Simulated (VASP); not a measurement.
# CaSe: kinetic-energy density

CaSe, Fm-3m (no. 225), 2 atoms in the cell. PBE; PAW potentials Se, Ca_sv (PBE set).

## Input

INCAR:
```
SYSTEM = CaSe
PREC = Accurate
ENCUT = 520
EDIFF = 1E-7
ISMEAR = 0
SIGMA = 0.02
LREAL = .False.
LASPH = .True.
ALGO = Normal
NELM = 100
ISIF = 2
LWAVE = .False.
LCHARG = .True.
LTAU = .True.
```

KPOINTS:
```
k-points
0
Gamma
  7 7 7
```

POSCAR:
```
CaSe
1.0
    0.0000000000      2.9560000000      2.9560000000
    2.9560000000      0.0000000000      2.9560000000
    2.9560000000      2.9560000000      0.0000000000
Se Ca
1 1
Direct
    0.5000000000      0.5000000000      0.5000000000
    0.0000000000      0.0000000000      0.0000000000
```

Commands:
```
cat potpaw_PBE.64/Se/POTCAR potpaw_PBE.64/Ca_sv/POTCAR > POTCAR
mpirun -np 1 vasp_std > vasp.out
```

## Result

- Kinetic energy of the pseudo orbitals (eV): 291.42

VASP 6.6.1 took 7.9 s on 1 core (Intel Xeon Platinum 8488C (Sapphire Rapids)), a shared host.
